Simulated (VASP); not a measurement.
# KCl: G0W0 on PBE, by volume over the given one and cell

KCl, Fm-3m (no. 225), 2 atoms in the cell. PBE, GW; PAW potentials K_sv_GW, Cl_GW (PBE set).

| Volume over the given one | Cell | Quasiparticle gap on the mesh (eV) | Gap of the starting point on the mesh (eV) | Quasiparticle gap at the zone centre (eV) | Starting gap at the zone centre (eV) | Correction of the gap between the band edges on the mesh (eV) | Time (s) |
|---|---|---|---|---|---|---|---|
| 0.94 | scale = 0.94 | 8.13 | 5.41 | 8.13 | 5.41 | 2.71 | 38 |
| 0.97 | scale = 0.97 | 8.03 | 5.30 | 8.03 | 5.30 | 2.73 | 38 |
| 1 | as given | 7.94 | 5.19 | 7.94 | 5.19 | 2.75 | 40 |
| 1.03 | scale = 1.03 | 7.86 | 5.09 | 7.86 | 5.09 | 2.77 | 40 |

Limits: the gaps are those between levels on the mesh, so a band edge that lies off it isn't seen.

## Input of the first row

INCAR.step1:
```
SYSTEM = KCl
PREC = Accurate
ENCUT = 300
ISMEAR = 0
SIGMA = 0.05
LASPH = .TRUE.
LREAL = .FALSE.
GGA = PE
ALGO = Normal
EDIFF = 1E-8
NELM = 150
LWAVE = .TRUE.
LCHARG = .FALSE.
KPAR = 4
```

INCAR.step2, as INCAR.step1 but for:
```
- ALGO = Normal
- NELM = 150
+ ALGO = Exact
+ NELM = 1
+ ISTART = 1
+ NBANDS = 204
+ LOPTICS = .TRUE.
```

INCAR.step3:
```
SYSTEM = KCl
PREC = Accurate
ENCUT = 300
ISMEAR = 0
SIGMA = 0.05
LASPH = .TRUE.
LREAL = .FALSE.
GGA = PE
ALGO = EVGW0
NBANDS = 204
NBANDSGW = 12
ENCUTGW = 130
NOMEGA = 48
PRECFOCK = Fast
ISTART = 1
LWAVE = .FALSE.
LCHARG = .FALSE.
NELMGW = 1
KPAR = 4
```

KPOINTS:
```
k-points
0
Gamma
  4 4 4
```

POSCAR:
```
KCl
1.0
    0.0000000000      3.0822383035      3.0822383035
    3.0822383035      0.0000000000      3.0822383035
    3.0822383035      3.0822383035      0.0000000000
K Cl
1 1
Direct
    0.0000000000      0.0000000000      0.0000000000
    0.5000000000      0.5000000000      0.5000000000
```

Commands (each step's output is kept before the next begins):
```
cat potpaw_PBE.64/K_sv_GW/POTCAR potpaw_PBE.64/Cl_GW/POTCAR > POTCAR
cp INCAR.step1 INCAR
mpirun -np 4 vasp_std > vasp.out
cp INCAR.step2 INCAR
mpirun -np 4 vasp_std > vasp.out
cp INCAR.step3 INCAR
mpirun -np 4 vasp_std > vasp.out
```

VASP 6.6.1 took 38 s on 4 cores (Intel Xeon Platinum 8259CL @ 2.50GHz (Skylake/Cascade Lake)), a shared host.
